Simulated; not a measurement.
Structure: an ordered 4-atom cell of Li2ICl on the rocksalt lattice (R-3m), at its r2SCAN minimum. The symmetry is R-3m (No. 166, trigonal); a = 3.982 Å, c = 19.273 Å in the conventional setting, 22.06 Å³ an atom. Around Cl lie 6 Li at 2.70 Å; around I lie 6 Li at 2.92 Å; around Li lie 3 Cl at 2.70 Å and 3 I at 2.92 Å.

The questions ask for values computed with a plane-wave code on this geometry. No magnetic order and no zero-point or thermal motion; the cell was built from a prototype and may be hypothetical.

Given (8×8×8 mesh): The r2SCAN gap is direct at Γ: 4.06 eV.

**Question.** How does the gap change from r2SCAN to PBE (8×8×8)?

**Answer.** PBE gives a direct gap of 3.40 eV at Γ. The gap differs by -0.66 eV from r2SCAN's.

**Question.** How does the gap change from r2SCAN to HSE06 (6×6×6)?

**Answer.** With HSE06 the gap is 4.39 eV and direct, at Γ. The gap differs by +0.33 eV from r2SCAN's.

**Question.** What does PBE0 give for the gap (6×6×6 mesh)?

**Answer.** PBE0 gives a direct gap of 5.07 eV at Γ. The gap differs by +1.01 eV from r2SCAN's.

**Question.** What does G0W0@PBE with 263 empty bands, a screening cutoff of 120 eV and a 4×4×4 mesh give?

**Answer.** 5.23 eV (PBE's gap over the path plus the quasiparticle shift read on the mesh). The quasiparticle gap on this mesh is 5.22 eV (direct at Γ), against 3.40 eV from PBE: +1.82 eV. Renormalisation factors Z lie between 0.79 and 0.83. G0W0 here is at a finite number of bands, screening cutoff and k mesh, not at the basis limit.

**Question.** Roughly how does the cost of the HSE06 run (6×6×6) compare with r2SCAN's (8×8×8)?

**Answer.** About 29 times as much (19 core-minutes against 40 core-seconds, on a shared machine).

**Question.** Going by these computed values, what does each step up buy?

**Answer.** Set against the finite-basis gap of 5.23 eV from G0W0@PBE (263 empty bands, 120 eV, 4×4×4), the closest functional is PBE0, which differs by -0.16 eV, at about 29 times r2SCAN's cost; G0W0 itself took about 11 times r2SCAN's cost. The others: HSE06 -0.84, r2SCAN -1.17, PBE -1.83 eV. The yardstick's own error is a tenth of an eV or more. r2SCAN covers 67 % of the step from PBE to HSE06, while HSE06 needs about 29 times r2SCAN's cost (on a coarser mesh). Among these functionals the gap stays direct.
